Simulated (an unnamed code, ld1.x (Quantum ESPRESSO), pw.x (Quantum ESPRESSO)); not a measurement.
Equation-of-state test of one PAW potential (thallium)

* Element: Tl
* Generator: ld1.x (Quantum ESPRESSO) 7.5
* Type: PAW
* Functional: LDA (PW92)
* Relativity: scalar-relativistic
* Frozen core: [Xe] 4f14
* Valence charge: 13
* Reference configuration: 5d10 6s2 6p0 (charge +1)
* Partial waves: 6s (bound): rcut 1.80, rcutus 2.35 bohr; 6s channel at 2.65 Ry: rcut 1.80, rcutus 2.35 bohr; 6p (bound, empty): rcut 2.00, rcutus 2.50 bohr; 6p channel at -0.3 Ry: rcut 2.00, rcutus 2.50 bohr; 5d (bound): rcut 2.10, rcutus 2.35 bohr; 5d channel at 0.9 Ry: rcut 2.10, rcutus 2.35 bohr
* Local potential: all-electron potential smoothed inside 2.45 bohr (lloc = -2)
* Core correction: Bessel-smoothed model core inside 1.10 bohr
* Augmentation charge: GAUSS, radius 1.70 bohr

Atomic tests: cutoffs needed: 21 Ry and 35 Ry (the cutoffs (Ry, on a coarse ladder) from which the occupation-weighted sum of valence levels, in a spherical-Bessel basis at the reference potential, stays within 10 and 1 mRy of its value at 400 Ry); ghost test: no extra level below or beside the all-electron valence levels (s, p, d, f tested) (spherical-Bessel basis up to 400 Ry, 20 bohr box); largest excitation error: -186 meV (all-electron minus pseudo) for 5d9 6s0 6p0, out of 7 test configurations.

Crystal test: diamond Tl in pw.x 7.5, no spin, 8³ k-points, Fermi–Dirac smearing 0.01 Ry, cutoffs 45/360 Ry. The reference is all-electron LAPW (unnamed code) with the same functional, mesh and smearing; V0 and B0 come from Birch–Murnaghan fits to the pressures at five volumes. Errors are pseudo minus all-electron; Δ is the rms difference of the E(V) curves that follow from these fits, minima aligned, over ±6 % about the mean V0. Mesh and smearing are coarse, so the numbers serve the comparison and aren't converged zero-temperature values; the lattice is a test structure that the element need not adopt.

All-electron: a0 = 6.758 Å (V0 = 38.58 Å³/atom), B0 = 23.2 GPa.

Question: How far does the potential miss the all-electron equation of state?

Answer: mean pressure error (GPa): +0.26; a0 (Å): 6.782; a0 error (%): +0.35; B0 error (%): +1.0; Δ (meV/atom): 2.1.

| V (Å³/atom) | P all-electron (GPa) | P pseudo (GPa) |
| --- | --- | --- |
| 36.575 | 1.41 | 1.76 |
| 37.538 | 0.68 | 0.98 |
| 38.500 | 0.05 | 0.30 |
| 39.462 | -0.50 | -0.28 |
| 40.425 | -0.97 | -0.78 |

Question: At the middle volume, how do free energy and pressure move when the wave cutoff is lowered (ecutrho held at 360 Ry)?

Answer:

```json
{"cutoff (Ry)": "20", "shift of F (meV/atom)": "+82.0", "shift of P (GPa)": "-1.21"}
{"cutoff (Ry)": "27", "shift of F (meV/atom)": "+39.0", "shift of P (GPa)": "-0.66"}
{"cutoff (Ry)": "36", "shift of F (meV/atom)": "+3.7", "shift of P (GPa)": "+0.07"}
```

The run at the middle volume (29 k-points, 11 iterations) took about 33 s on one core of a shared host (Neoverse-V2, 96 threads, 742 GiB, load 21).
